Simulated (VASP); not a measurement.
## TePb: single point with r2SCAN

**What was measured.**

From a printed reference work, monograph, for a bulk crystal of TePb at 4.2 K: band gap 0.19 eV (direct).

Crystal: TePb.

```xyz
2
Lattice="0.0000 3.2516 3.2516 3.2516 0.0000 3.2516 3.2516 3.2516 0.0000" Properties=species:S:1:pos:R:3 pbc="T T T"
Te    3.2516    3.2516    3.2516
Pb    0.0000    0.0000    0.0000
```

| Quantity | Value |
| --- | --- |
| Program | VASP 6.6.1 |
| Task | single point |
| Functional | r2SCAN |
| Potentials or basis | VASP PAW PBE potentials, release 64 (Te, Pb_d) |
| Cutoff | 550 eV |
| k mesh | 6 × 6 × 6 |
| Occupations | gaussian, width 0.01 eV |
| Spin | no spin polarisation |
| Dipole correction | no |
| Further INCAR settings | ALGO = Normal; EDIFF = 1e-06; NBANDS = 17 |

| Quantity | Value |
| --- | --- |
| Pressure | 0.7 GPa |
| Band gap on the k mesh | 1.06 eV |

Levels at points of the mesh, in eV from the valence-band top:
```tsv
k point	band 8	band 9	band 10	band 11	band 12	band 13
(0.00, 0.00, 0.00)	-1.42	-1.42	-1.42	4.33	4.33	4.33
(0.50, 0.00, 0.00)	-0.95	-0.95	0.00	1.06	1.47	1.47
(0.50, 0.50, 0.00)	-4.53	-2.85	-2.85	3.67	5.76	5.76
```

It took 96 s on 1 thread of Intel Xeon 8481C (shared host), peak memory 0.22 GiB.

Against the measured gap of TePb, 0.19 eV (direct; 4.2 K; a printed reference work, monograph), the calculated 1.06 eV is off by +0.87 eV. Spin-orbit coupling on Pb, Te is left out. The value is that of r2SCAN on a finite k mesh, which can miss the band edges, without temperature or zero-point motion.

Caveat: the PAW data sets were made with another functional, which shifts forces and pressure a little; spin-orbit coupling is left out, which moves the levels of the heavy elements.
